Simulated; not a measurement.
TiSe:

```
CELL_PARAMETERS angstrom
3.20359 0.00000 0.00000
0.00000 3.20359 0.00000
0.00000 0.00000 3.20359
ATOMIC_POSITIONS crystal
Ti 0.00000 0.00000 0.00000
Se 0.50000 0.50000 0.50000
```

The cell was built by a generator and needn't be a form met in nature.

```yaml
Program: an electronic-structure code
Task: relaxation of cell and atoms
Functional: PBE
Dispersion: D3(BJ)
Potentials_or_basis: built-in PAW
Cutoff: "420 eV (not typed: the program's choice for these potentials)"
k_mesh: 8 × 8 × 8
Occupations: fermi-dirac, width 0.05 eV
Spin: no spin polarisation
```

At the start: volume 16.44 Å³/atom.

Q: Where does the relaxation end?

A: It ends after 5 steps and the volume is 15.63 Å³/atom (-4.9 %); space group Pm-3m (No. 221, to 0.05 Å).

The path:
| step | energy change (eV) | largest force (eV/Å) | volume (Å³) |
| --- | --- | --- | --- |
| 1 | 0.0000 | 0.0000 | 32.88 |
| 2 | -0.0141 | 0.0000 | 30.13 |
| 3 | -0.0313 | 0.0000 | 31.36 |
| 4 | -0.0314 | 0.0000 | 31.26 |
| 5 | -0.0312 | 0.0000 | 31.26 |

Final structure:
```
Ti Se
1.0
     3.14998    0.00000    0.00000
     0.00000    3.14998    0.00000
     0.00000    0.00000    3.14998
Ti Se
1 1
Direct
  0.00000 0.00000 0.00000
  0.50000 0.50000 0.50000
```

Caveat: the plane-wave basis is chosen anew once the cell has moved, so the energies of steps on either side of that aren't comparable; pairwise dispersion overbinds metals, which lowers pressure and volume.

The PBE+D3(BJ) cell relaxation behind this (2 atoms in its input) took 4.9 s of wall time on 2 threads of Arm Neoverse V1, with a peak memory of 0.32 GiB. Command: `dft run input.yaml --threads 2 --pin off --max-ram 5632MiB --backend cpu --events-out ev --progress --plain --runs-dir out`. The host was shared with other jobs. The program was a development build.
